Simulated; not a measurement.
Free-standing sheet of TiO₂ (a trial structure of the 1H type), relaxed with PBE+D3(BJ):

```
CELL_PARAMETERS angstrom
2.87015 0.00000 0.00000
-1.43507 2.48562 0.00000
0.00000 0.00000 32.00000
ATOMIC_POSITIONS crystal
Ti 0.00000 0.00000 0.50000
O 0.33333 0.66667 0.53523
O 0.33333 0.66667 0.46477
```

Computed with DFT PBE+D3(BJ), scalar-relativistic, plane waves, PAW. Cutoff 420 eV; k points 12×12×1 on the computed 3-atom cell (Γ-centred); Gaussian smearing, width 0.02 eV; no spin polarisation. The sheet is isolated along c (Coulomb cut-off).

```
Band gap on the sampled k points                  : 1.23 eV
Least direct gap                                  : 1.39 eV
Ionisation potential from the Kohn-Sham band edge : 8.56 eV
Electron affinity from the Kohn-Sham band edge    : 7.33 eV
```

**Question.** What does PBE+D3(BJ) with spin-orbit coupling give at the same atoms (12×12×1 mesh, 420 eV)?

**Answer.** Band gap on the sampled k points 1.22 eV; least direct gap 1.38 eV; ionisation potential from the Kohn-Sham band edge 8.56 eV; electron affinity from the Kohn-Sham band edge 7.34 eV.

**Question.** What does r2SCAN give at the same atoms (12×12×1 mesh, 500 eV)?

**Answer.** Band gap on the sampled k points 1.56 eV; least direct gap 1.73 eV; ionisation potential from the Kohn-Sham band edge 8.99 eV; electron affinity from the Kohn-Sham band edge 7.44 eV.

Cost: 3 runs of about 3.2 core-minutes in all, on Arm Neoverse V2, Arm Neoverse V1 (shared hosts).